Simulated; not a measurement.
An input:

```yaml
crystal:
  lattice:
    - [-3.05577475, 3.4782359731, 1.3763151117]
    - [3.4782359731, -3.05577475, 1.3763151117]
    - [1.961704624, 1.961704624, -0.602576608]
  atoms:
    - { symbol: Pd, position: [0.0076310474, 0.9923689526, 0.0], spin: 0.5 }
    - { symbol: Pd, position: [0.7423689526, 0.2576310474, 0.5], spin: 0.5 }
hamiltonian:
  xc: blyp
  pseudopotentials:
    kind: paw
    paw:
      Pd: "pseudopotentials/Pd.paw"
basis:
  ecutwfc: 420
  fft_grid_basis: typed
kpoints:
  mp_grid: { grid: [13, 13, 13], shift: [0, 0, 0] }
magnetization:
  spin_polarized: true
scf:
  occupations: { method: fermi_dirac, width: 0.05 }
  lower_state_search: "off"
output:
  stress: true
  write_density: true
  write_potential: true
  elf: true
  volumetric_format: npy
```

Output

```
Engine: dft, aarch64-unknown-linux-gnu
Pseudopotentials: kind: paw
Pseudopotential: Pd, paw, valence charge 18, recommended cutoff 420 eV (normal) 
Functional definition: BLYP
  parameter beta = 0.0042
  parameter a = 0.04918
  parameter b = 0.132
  parameter c = 0.2533
  parameter d = 0.349
  exchange = b88_x(beta = beta)
  correlation = lyp_c(a = a, b = b, c = c, d = d)
Crystal: 2 atoms, lattice volume = 36.946 Å³
Basis set: ecut = 420 eV, 735 PW (Γ), exchange–correlation on 72×72×40 points (8 copies of the dense FFT grid, shifted against one another)
Bands: 23, of which v1, the nominal top of the filled ones, is band 18 counted from 1 (17 counted from 0)
Symmetry: 4 space group operations
Space group: C2/c (ITA 15), of the structure as read, at distance tolerance 3.3e-5 Å
Magnetic group: BNS 15.85 (UNI 92), of the structure as read, at distance tolerance 3.3e-5 Å
k-points: 595 of 2197
Non-local potential: Pd, projectors of the file, l = 0: 2, l = 1: 2, l = 2: 2, l = 3: 1
PAW form: soft (Blöchl's): semilocal exchange-correlation on the pseudo side does not see the compensation charge
PAW frozen core: Pd, regenerated for the run's functional, and the local potential with it (the file was generated under x = pbe(κ = 0.804, μ = 0.2195149727645171), c = pbe(β = 0.06672455060314922))
PAW one-centre angular grid: Pd, 590 points (default); XC on 64 Gauss nodes
Initial density: superposition of atomic densities (chi_scale 0.1, normalization cell)
Starting moments: Σ|m| = 1 μB on 2 of 2 sites
Initial wavefunctions: pseudopotential atomic-orbital guess
Functional: x = b88, c = lyp
SCF iter   1: F=—  HF=-13976.862722 eV  |F-HF|=—  |Δ(HF+E_count)|=         —  Δρ=7.88e-2 (↑7.88e-2 ↓6.13e-2)  dr2=7.79e0  dr2_m=4.88e-2  M=0.637 μB ∫|m|=0.664 μB  β_m=0.30  ethr=3.10e-3  ⟨swp⟩=5.5  Hψ=117110  notcnv=0
spin=Collinear: Kerker preconditioning applied to the charge; magnetization (m = ρ↑ − ρ↓) channel mixes plain (no charge-response kernel on spin).
SCF iter   2: F=—  HF=-13975.467193 eV  |F-HF|=—  |Δ(HF+E_count)|=    1.40e0  Δρ=4.35e-2 (↑4.35e-2 ↓3.13e-2)  dr2=2.17e0  dr2_m=3.41e-2  M=0.572 μB ∫|m|=0.606 μB  β_m=0.30  ethr=3.10e-3  ⟨swp⟩=2.2  Hψ=53658  notcnv=0  defer=271
...
SCF 1 converged in 19 iterations: F = -13974.939970 eV  dr2 = 1.92e-11
SCF converged after 19 iterations
Magnetization: 0.0000 μB (18.0000 up, 18.0000 down)
Absolute magnetization: 0.0000 μB (∫|ρ↑−ρ↓|, with the PAW one-centre terms)
Spin contamination: 0.0000 ħ² per cell (⟨S²⟩ above its minimum at these occupations)
Per-site moments (μB) at R_I (Å): [(4.195903604758839e-7, 1.1618976266771084), (4.1959036056056465e-7, 1.1618976266771084)]
Free energy (F): -13974.939970 eV
Harris-Foulkes:  -13974.939970 eV  (|F-HF|=3.64e-12)
Internal energy: -13974.906527 eV  (E = F + TS)
E sigma→0 (E₀):  -13974.923248 eV
Entropy (-TS):   -0.033443 eV (-16.722 meV/atom)
Fermi energy:    14.992854 eV
--- Per-component energies (eV) ---
  E_band       = -423.904987
  E_kinetic    = 1024.294404
  E_local      = -4202.048152  (includes V_loc(G=0)·N_el)
  E_nonlocal   = 432.669631
  E_hartree    = 1694.252377
  E_xc         = -329.439069
  E_vxc        = -412.240862  (∫ρ·V_xc dr)
  E_paw        = -7536.396957  (= ΣΔE_a)
  E_vpaw       = -655.085056  (= ΣTr[D̂ρ^β])
  E_aug_tail   = 0.000394  (compensation charges beyond the density's cutoff)
  E_ewald      = -5058.412809
  E_core_change = 0.173656  (= ΣΔE_core)
  E_smearing   = -0.033443  (= −TS)
  E_closure    = 0.000000  (closes the sum)
  Σ components = -13974.939970   (vs F -13974.939970, Δ=0.00e0)
--- Stress (GPa, compression-positive) ---
       -7.784813      -0.038283       0.096157
       -0.038283      -7.784813       0.096157
        0.096157       0.096157      -7.230686
  P = ⅓ Tr σ = -7.6001 GPa (-76.001 kbar)
--- Band table (eV; the first three rows and the last of 1190) ---
  k-point 0 ↑: bands = ["-68.5674", "-68.5416", "-34.3694", "-34.2315", "-34.1939", "-34.1746", "-34.1702", "-34.1554", "9.4901", "11.0543", "11.5640", "11.9630", "12.9904", "13.2422", "13.8949", "14.2831", "14.6151", "14.7909", "15.2258", "17.2435", "21.5486", "28.5079", "31.6166"]
  k-point 1 ↑: bands = ["-68.5664", "-68.5413", "-34.3655", "-34.2395", "-34.1929", "-34.1800", "-34.1742", "-34.1577", "9.6226", "11.1698", "11.5816", "11.9973", "12.9454", "13.2996", "13.8763", "14.2068", "14.6434", "14.7648", "14.8558", "17.7419", "21.5575", "27.6251", "31.8082"]
  k-point 2 ↑: bands = ["-68.5634", "-68.5405", "-34.3542", "-34.2615", "-34.2074", "-34.1902", "-34.1731", "-34.1646", "10.0020", "11.4871", "11.6335", "12.0826", "12.8307", "13.4758", "13.8122", "14.0283", "14.2262", "14.6914", "14.7095", "18.7726", "21.5980", "25.7987", "32.1489"]
  k-point 594 ↓: bands = ["-68.5430", "-68.5426", "-34.3923", "-34.3908", "-34.2113", "-34.2083", "-34.1749", "-34.1695", "11.1379", "11.1676", "12.1100", "12.2638", "13.6624", "13.6842", "14.2488", "14.4326", "14.9476", "15.1031", "16.3809", "16.8144", "20.8371", "21.1355", "30.0924"]
```

Launched by

```sh
dft run input.yaml --threads 2 --pin off --max-ram 5120MiB --backend cpu --events-out ev --progress --plain --runs-dir out
```

On 2 threads of Arm Neoverse V2 (shared host) this took about 65 s of wall time and 130 s of CPU time.
